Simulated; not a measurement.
All numbers below come from DFT PBE, scalar-relativistic, plane waves, PAW. Settings: cutoff 420 eV, Γ-centred meshes spaced at most about 0.3 Å⁻¹, and about 0.25 Å⁻¹ or finer for metals (2π included), Gaussian smearing. No spin polarisation.

These are static total energies at zero pressure.

Question: Order these relaxed structures of Ca3Si2N by energy, lowest first, with the energy over the lowest of them.
A.

```
Ca Si N
1.0
     3.87558    0.00000    0.00000
     0.00000    3.87558    0.00000
     0.00000    0.00000    8.94103
Ca Si N
3 2 1
Direct
  0.50000 0.50000 0.00000
  0.00000 0.50000 0.36030
  0.50000 0.00000 0.63970
  0.00000 0.50000 0.74818
  0.50000 0.00000 0.25182
  0.00000 0.00000 0.00000
```

B.

```
Ca Si N
1.0
     4.82084    0.00000    0.00000
    -2.41042    4.17497    0.00000
     0.00000    0.00000    6.36562
Ca Si N
3 2 1
Direct
  0.00000 0.00000 0.50000
  0.33333 0.66667 0.00000
  0.33333 0.66667 0.50000
  0.66667 0.33333 0.30956
  0.66667 0.33333 0.69044
  0.00000 0.00000 0.00000
```

C.

```
Ca Si N
1.0
     5.50384    0.00000    0.00000
     0.00000    5.50384    0.00000
     0.00000    0.00000    5.80849
Ca Si N
3 2 1
Direct
  0.00000 0.00000 0.95646
  0.00000 0.50000 0.49072
  0.50000 0.00000 0.49072
  0.50000 0.50000 0.86466
  0.00000 0.00000 0.44234
  0.50000 0.50000 0.58027
```

Answer: C (0 meV/atom), A (321 meV/atom), B (589 meV/atom). Forms: C P4mm; A P-4m2; B P-6m2. Counting Ca or Si atoms around N (for each partner element, those within 1.25 times its shortest distance or 1.15 times the sum of covalent radii, where it is the nearest in units of that sum or under 1.3; a plus sign parts groups by distance over the sum of covalent radii): C has N 1+4; A has N 4; B has N 3+2. B holds Si–Si pairs (shortest 2.42 Å) (bonds between like non-metal atoms; other contacts aren't counted). All come from invented guesses.

A magnetic state wasn't ruled out in cells without spin, among them P4mm, P-4m2, P-6m2. Cells relaxed within their symmetry can be saddle points. Some structure types and database cells were kept out of the candidates from the start, so a known form may be missing.
